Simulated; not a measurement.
Free-standing sheet of TiCl₂ (a trial structure of the 1H type), cell area 9.085 Å²:

```yaml
crystal:
  lattice:
    - [3.23882, 0.00000, 0.00000]
    - [-1.61941, 2.80490, 0.00000]
    - [0.00000, 0.00000, 32.00000]
  periodic: [true, true, false]
  atoms:
    - { symbol: Ti, position: [0.00000, 0.00000, 0.50000] }
    - { symbol: Cl, position: [0.33333, 0.66667, 0.54956] }
    - { symbol: Cl, position: [0.33333, 0.66667, 0.45044] }
```

Level of theory: DFT PBE+D3(BJ), scalar-relativistic, plane waves, PAW. Settings: cutoff 420 eV, Γ-centred mesh 12×12×1 on the computed 3-atom cell, Gaussian smearing of 0.02 eV; no spin polarisation. No periodic images along c.

In an external field along +c, atoms held, its energy changes by -4.667 meV a cell at +0.2 V/Å and by -4.667 meV at −0.2 V/Å.

Q: What dipole and polarisability along c does the sheet have?

A: ΔE = −pF − αF²/2. The odd part gives p = −[ΔE(+F) − ΔE(−F)]/(2F) = 0.0000 e·Å a cell (none within the accuracy). The even part gives α = −[ΔE(+F) + ΔE(−F)]/F² = 0.2334 e·Å²/V.

Q: What thickness does that polarisability stand for?

A: α/(ε0·A) = 0.2334 × 180.95/9.085 = 4.65 Å. For a slab of thickness t and dielectric constant ε this equals t(1 − 1/ε), so it is the thickness over which the sheet would screen the field wholly.

Q: Predict the energy change at +0.35 V/Å.

A: −p·0.35 − α·0.35²/2 = -14.29 meV; the calculation gives -14.30 meV, so the response is still linear.

Cost: 4 runs of about 1.5 core-minutes in all, on Intel Xeon 6975P-C (Granite Rapids) (shared hosts).